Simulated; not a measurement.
This guess for BeCd₄Te is about to be relaxed.

```yaml
crystal:
  lattice:
    - [4.00000, 0.00000, 0.00000]
    - [0.00000, 4.00000, 0.00000]
    - [0.00000, 0.00000, 16.40000]
  atoms:
    - { symbol: Be, position: [0.50000, 0.50000, 0.00000] }
    - { symbol: Be, position: [0.00000, 0.00000, 0.00000] }
    - { symbol: Cd, position: [0.50000, 0.00000, 0.17400] }
    - { symbol: Cd, position: [0.50000, 0.00000, 0.36000] }
    - { symbol: Cd, position: [0.00000, 0.50000, 0.26700] }
    - { symbol: Cd, position: [0.00000, 0.50000, 0.45300] }
    - { symbol: Cd, position: [0.50000, 0.00000, 0.73300] }
    - { symbol: Cd, position: [0.50000, 0.00000, 0.54700] }
    - { symbol: Cd, position: [0.00000, 0.50000, 0.82600] }
    - { symbol: Cd, position: [0.00000, 0.50000, 0.64000] }
    - { symbol: Te, position: [0.50000, 0.00000, 0.91900] }
    - { symbol: Te, position: [0.00000, 0.50000, 0.08100] }
```

Theory: DFT PBE, scalar-relativistic, plane waves, PAW. Cutoff 420 eV, Gaussian smearing, Γ-centred meshes. Cell and atoms relax first on a coarse mesh, the cell is then made exact in the group found at 0.06 to 0.08 Å, and last on a converged mesh; the steps can't lower the symmetry of their start. No spin polarisation.

A guess keeps its type if space group and coordination stay and the shape of the cell changes little (axis ratios within about 15 %, angles within 6°); the volume may change.

Q: Will the relaxed cell still be of the starting type?

A: It doesn't keep its type. The symmetry stays P4/nmm (No. 129). The volume per atom grows by 21.1 %, from 21.9 to 26.5 Å³. The shortest distance goes from 2.40 Å (Be–Te) to 2.48 Å (Be–Te). The ratio c/a of the conventional cell changes by a factor of 1.33. Counting neighbours within 15 % of an atom's shortest distance, the start has Be 4, Cd 10/13, Te 4 and the end Be 8, Cd 5/9/10, Te 4. In detail, at the end Be is surrounded by 4 Te at 2.48 Å and 4 Be at 2.74 Å; Cd on its first site is surrounded by 5 Cd at 3.05–3.13 Å; Te is surrounded by 4 Be at 2.48 Å; 3 more sites not described.

```
CELL_PARAMETERS angstrom
3.87462 0.00000 0.00000
0.00000 3.87462 0.00000
0.00000 0.00000 21.17357
ATOMIC_POSITIONS crystal
Be 0.50000 0.50000 0.00000
Be 0.00000 0.00000 0.00000
Cd 0.50000 0.00000 0.24498
Cd 0.50000 0.00000 0.39277
Cd 0.00000 0.50000 0.30851
Cd 0.00000 0.50000 0.45968
Cd 0.50000 0.00000 0.69149
Cd 0.50000 0.00000 0.54032
Cd 0.00000 0.50000 0.75502
Cd 0.00000 0.50000 0.60723
Te 0.50000 0.00000 0.92699
Te 0.00000 0.50000 0.07301
```

The last run used an 8×8×2 mesh (in the run's order of axes) for its 12-atom cell and Gaussian smearing of 0.10 eV. These runs have no spin–orbit coupling, which can matter for Te. A later test with randomly moved atoms ended 6 meV/atom lower on a coarse mesh, in P2_1 at a loose tolerance, which is no clear verdict on its stability.

In counts of neighbours, a slash parts the counts of unlike sites.

Time and hardware: of two of the runs behind this (PBE cell relaxation; inputs of 12 atoms), the shorter took 77 s of wall time and the longer 5.1 min, on one thread of Intel Xeon 6975P-C (Granite Rapids). Launch command: `dft run input.yaml --threads 1 --pin off --max-ram 2560MiB --backend cpu --events-out ev --progress --plain --runs-dir out`. The hosts were shared with other jobs. The program was a development build.
